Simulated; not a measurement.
This trial cell of Ta5N was written down by chemical analogy (I4/m, No. 87). Its size is a guess.

```cif
data_structure
_symmetry_space_group_name_H-M 'P 1'
_symmetry_Int_Tables_number 1
_cell_length_a 5.1690
_cell_length_b 5.1690
_cell_length_c 5.1690
_cell_angle_alpha 98.182
_cell_angle_beta 98.182
_cell_angle_gamma 135.674
_cell_volume 89.37
loop_
_atom_site_label
_atom_site_type_symbol
_atom_site_fract_x
_atom_site_fract_y
_atom_site_fract_z
_atom_site_occupancy
Ta1 Ta 0.00000 0.00000 0.00000 1
Ta2 Ta 0.80000 0.60000 0.40000 1
Ta3 Ta 0.40000 0.80000 0.20000 1
Ta4 Ta 0.20000 0.40000 0.60000 1
Ta5 Ta 0.60000 0.20000 0.80000 1
N1 N 0.50000 0.50000 0.00000 1
```

Computed with an electronic-structure code, DFT PBE, scalar-relativistic, plane waves, PAW. Cutoff 420 eV, Gaussian smearing, Γ-centred meshes. Cell and atoms relax first on a coarse mesh, the cell is then made exact in the group found at 0.06 to 0.08 Å, and last on a converged mesh; the steps can't lower the symmetry of their start. No spin polarisation.

A guess keeps its type if space group and coordination stay and the shape of the cell changes little (axis ratios within about 15 %, angles within 6°); the volume may change.

Problem. Does this structure survive the relaxation?

Solution. It keeps its type. The symmetry stays I4/m (No. 87). The volume per atom grows by 9.8 %, from 14.9 to 16.3 Å³. The shortest distance goes from 1.95 Å (Ta–N) to 2.04 Å (Ta–N). The ratio c/a of the conventional cell changes by a factor of 1.02. Counting neighbours within 15 % of an atom's shortest distance, the start has N 6, Ta 1/2 and the end N 6, Ta 1/2.

The last run used a 10×10×10 mesh for its 6-atom cell and Gaussian smearing of 0.10 eV. Spin–orbit coupling, which can matter for Ta, is left out. A structure relaxed within its symmetry needn't be a true minimum. Another cell of the same search, in I4/mmm, lies 47 meV/atom lower, so this cell isn't the stable form at this level.

In counts of neighbours, a slash parts the counts of unlike sites.

Wall times with 6 atoms in the input, where recorded: PBE single point (2 runs), 23 s each; PBE cell relaxation (3 runs), 23 s to 2.3 min each. They ran on one thread of Intel Xeon Platinum 8488C (Sapphire Rapids). Launch command: `dft run input.yaml --threads 1 --pin off --max-ram 2560MiB --backend cpu --events-out ev --progress --plain --runs-dir out`. The times give a sense of scale, and aren't a controlled comparison. The hosts were shared, and the program was a development build.
